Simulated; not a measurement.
Structures of Rb$_{3}$S: which is lowest?

Plane-wave DFT with scalar-relativistic PAW potentials, cutoff 420 eV, Γ-centred meshes chosen by cell and gap, Gaussian smearing with energies taken to zero width. Every cell was relaxed (cell and atoms) in a run of its own, within the symmetry of its start. Functional: PBE.

Relaxed structures (starts from databases or built by putting these elements on another compound's sites):
A. Pm-3m, 4 atoms in the computed cell, a = 5.441 Å; sites (symmetry × multiplicity) Rb 4/mm.m × 3, S m-3m × 1; start: built
B. Fm-3m, 4 atoms in the computed cell, a = 8.939 Å; sites (symmetry × multiplicity) Rb -43m × 8 + m-3m × 4, S m-3m × 4; start: built

Task: Rank them by energy. Could pressure change the order?

Result:
| structure | group | E − E(lowest) (meV/atom) | V (Å³/atom) | gap on mesh (eV) |
| --- | --- | --- | --- | --- |
| A | Pm-3m | 0.0 | 40.27 | 0.00 |
| B | Fm-3m | 117 | 44.64 | 0.00 |

A is lowest, 117 meV/atom under B. The lowest is also the densest of these, so pressure wouldn't bring one of the others in at first order. Other structures may lie lower than all of these, and vibrations aren't counted.

Spin polarisation was left out, and a magnetic state may lie lower.

Of two timed runs behind this (PBE cell relaxation; inputs of 4 atoms), the shorter needed 10 s of wall time and the longer 25 s, on one thread of Arm Neoverse V2 or Intel Xeon 6975P-C (Granite Rapids). The hosts were shared with other jobs. The program was a development build.
